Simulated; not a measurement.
Zone-centre phonons of AlIn: input and output

Method: DFT PBEsol, scalar-relativistic, plane waves, PAW.

It can be run as:
```bash
dft run input.yaml --threads 1 --pin off --backend cpu --events-out ev --progress --plain --runs-dir out  # memory cap (--max-ram) not shown
```

Input (bare energies are in eV):
```yaml
crystal:
  lattice:
    - [2.7077249886, -1.5762938689, 0.1166376271]
    - [2.7077249886, 1.5762938689, 0.1166376271]
    - [-1.9433427005, 0.0, 4.8872572912]
  atoms:
    - { symbol: Al, position: [0.0, 0.0, 0.0] }
    - { symbol: In, position: [0.5, 0.5, 0.5] }
basis:
  ecutwfc: 420
kpoints:
  mp_grid: { grid: [16, 16, 8] }
hamiltonian:
  xc: pbesol
scf:
  occupations: { method: fermi_dirac, width: 0.15 }
output:
  eigenvalues: true
phonons:
  method: dfpt
  eigenvectors: true
```

Results section of the output:
```
--- Phonons (Γ-DFPT): 6 representative perturbations + reference, on 554 of 2048 k-points (Σ response iterations 18) ---
  k mesh reduced under 4 symmetry operations, with k and −k counted as one. Each operation leaves every solved displacement unchanged or reverses it
  ASR residual: 2.683e-5 → 0.000e0 eV/Å²; symmetrization residual: 4.164e-6 eV/Å²
  ASR residual per site (eV/Å²): 2.18e-5 2.68e-5
  Γ frequencies (cm⁻¹): 0.00 0.00 0.00 57.98 63.91 215.42
  non-analytic LO–TO correction: not included (Born effective charges unavailable; polar crystals: no LO–TO splitting at Γ)
```

The cell was built by swapping an element in a database structure (itself possibly hypothetical) and relaxing; it need not be the stable form of this composition. In a metal, frequencies and elastic constants depend on the k mesh and the smearing, soft modes and shear constants most.

The PBEsol phonon run behind this took 97 s of wall time on one thread (processor not recorded). The program was a development build.
